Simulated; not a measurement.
A generator proposed this cell of YMnC₆N₆.

```
Y Mn C N
1.0
     0.00000    5.30600    5.30600
     5.30600    0.00000    5.30600
     5.30600    5.30600    0.00000
Y Mn C N
1 1 6 6
Direct
  0.00000 0.00000 0.00000
  0.50000 0.50000 0.50000
  0.80155 0.19845 0.19845
  0.19845 0.80155 0.19845
  0.19845 0.19845 0.80155
  0.19845 0.80155 0.80155
  0.80155 0.19845 0.80155
  0.80155 0.80155 0.19845
  0.69129 0.30871 0.30871
  0.30871 0.69129 0.30871
  0.30871 0.30871 0.69129
  0.30871 0.69129 0.69129
  0.69129 0.30871 0.69129
  0.69129 0.69129 0.30871
```

These are results of DFT PBE, scalar-relativistic, plane waves, PAW, not measurements. Cutoff 420 eV; k points 4×4×4 on the computed 14-atom cell (Γ-centred); Gaussian smearing, width 0.10 eV; collinear spin from starting moments 0.0 4.0 0.0 0.0 0.0 0.0 0.0 0.0 0.0 0.0 0.0 0.0 0.0 0.0 μB.

The zero of energy is the elements' standard structures at the same level (N₂ as a molecule); no fitted shifts are applied.

Question: Estimate its pressure, forces and energy as it stands.

Answer: The pressure is 11.1 GPa (it wants to expand), the largest force is 5.66 eV/Å, and the energy is +0.60 eV/atom against the elements. The shortest distance is 1.17 Å.

Question: Is it a good guess?

Answer: A rough one: relaxing gains about 0.43 eV/atom (the start's value is from the coarse mesh, so the gain is rough) in 12 ionic steps and ends at +0.17 eV/atom on the finer mesh. The symmetry stays Fm-3m (No. 225). The volume per atom grows by 17.5 %, from 21.3 to 25.1 Å³. The shortest distance stays 1.17 Å (C–N). Conventional cell: a = 11.198 Å. Y has 6 C at 2.50 Å; Mn is surrounded by 6 N at 1.93 Å; C is surrounded by 1 N at 1.17 Å and 1 Y at 2.50 Å; N is surrounded by 1 C at 1.17 Å and 1 Mn at 1.93 Å.

The last run used collinear spin, a 6×6×6 mesh for its 14-atom cell and Gaussian smearing of 0.10 eV. No Hubbard U is applied to the open shell of Mn. The reference form of C is held partly by dispersion forces, which this level lacks. Another magnetic order may lie lower. The relaxation can't lower the symmetry of the start, and the grade says only how near the guess is to its own end. Symmetry constrained the relaxation, so the result can be a saddle point.

Wall-clock times with 14 atoms in the input, where recorded: PBE single point, 29 s; PBE cell relaxation (2 runs), 2.8 to 3 min each. They ran on one thread of Intel Xeon Platinum 8175M (Skylake/Cascade Lake). Launch command: `dft run input.yaml --threads 1 --pin off --max-ram 2560MiB --backend cpu --events-out ev --progress --plain --runs-dir out`. The times give a sense of scale, and aren't a controlled comparison. The hosts were shared, and the program was a development build.
